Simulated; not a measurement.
# Structure search: one AlO3 candidate

These are results of an electronic-structure code, DFT PBE, scalar-relativistic, plane waves, PAW, not measurements. Cutoff 420 eV, Gaussian smearing, Γ-centred meshes. Cell and atoms relax first on a coarse mesh and then on a finer one. In between, the cell is made exact in the group found at 0.06 Å. In metals the finer mesh still leaves noise of several meV/atom or more. The steps can't lower the symmetry of their start. Collinear spin is switched on along the way, since trial moments persisted in a coarse test.

Recipe of this trial structure of AlO3: perovskite family, tilts a+b-b- (Pnma, No. 62) (A site vacant; B site Al; X site O). Its size is a rough estimate.

```
CELL_PARAMETERS angstrom
5.37401 0.00000 0.00000
0.00000 7.60000 0.00000
0.00000 0.00000 5.37401
ATOMIC_POSITIONS crystal
Al 0.00000 0.00000 0.00000
Al 0.50000 0.00000 0.50000
Al 0.00000 0.50000 0.00000
Al 0.50000 0.50000 0.50000
O 0.00000 0.25000 0.96396
O 0.70532 0.98198 0.79468
O 0.79468 0.01802 0.29468
O 0.50000 0.25000 0.53604
O 0.29468 0.01802 0.20532
O 0.20532 0.98198 0.70532
O 0.00000 0.75000 0.03604
O 0.70532 0.51802 0.79468
O 0.79468 0.48198 0.29468
O 0.50000 0.75000 0.46396
O 0.29468 0.48198 0.20532
O 0.20532 0.51802 0.70532
```

The zero of energy is the elements' standard structures at the same level (O₂ as a molecule); no fitted shifts are applied.

Task: Where does the relaxation end?

Result: The symmetry goes from Pnma (No. 62) to Cmmm (No. 65), and the primitive cell from 16 to 4 atoms. The volume per atom shrinks by 7.2 %, from 13.7 to 12.7 Å³. The shortest distance goes from 1.91 Å (Al–O) to 1.85 Å (Al–O). The end is written in a standard setting, so origin, axes and order of atoms can differ from the start's. Conventional cell: a = 4.932 Å, b = 5.582 Å, c = 3.700 Å. Al is surrounded by 6 O at 1.85–1.86 Å; O on a site of symmetry mmm is surrounded by 2 Al at 1.85 Å; around O on a site of symmetry 2/m lie 2 Al at 1.86 Å.

```yaml
crystal:
  lattice:
    - [2.46624, -2.79102, 0.00000]
    - [2.46624, 2.79102, 0.00000]
    - [0.00000, 0.00000, 3.70024]
  atoms:
    - { symbol: Al, position: [0.00000, 0.00000, 0.00000] }
    - { symbol: O, position: [0.00000, 0.00000, 0.50000] }
    - { symbol: O, position: [0.00000, 0.50000, 0.00000] }
    - { symbol: O, position: [0.50000, 0.00000, 0.00000] }
```

Task: How does it come out in energy, and is it a metal?

Result: The energy over the elements is −1.02 eV/atom, the gap on the 12×12×12 mesh of the 4-atom cell is 0 eV (a metal) and the net moment per atom is 0.75 μB. The moment by site is O 0.8, 0.9 (×2) μB.

A negative formation energy is needed for stability but isn't enough: competing phases decide.

The last run used collinear spin and Gaussian smearing of 0.10 eV. The magnetic state reached may not be the lowest. Symmetry constrained the relaxation, so the result can be a saddle point. Site moments count only spheres around the atoms; the net moment includes the space between them.

Wall-clock times, where recorded: PBE single point (16 atoms), 51 s; PBE cell relaxation (3 runs, 4 to 16 atoms), 29 s to 4.9 min each. They ran on one thread of Arm Neoverse V2. Launch command: `dft run input.yaml --threads 1 --pin off --max-ram 2560MiB --backend cpu --events-out ev --progress --plain --runs-dir out`. Each time covers all that its run computed. The hosts were shared, and the program was a development build.
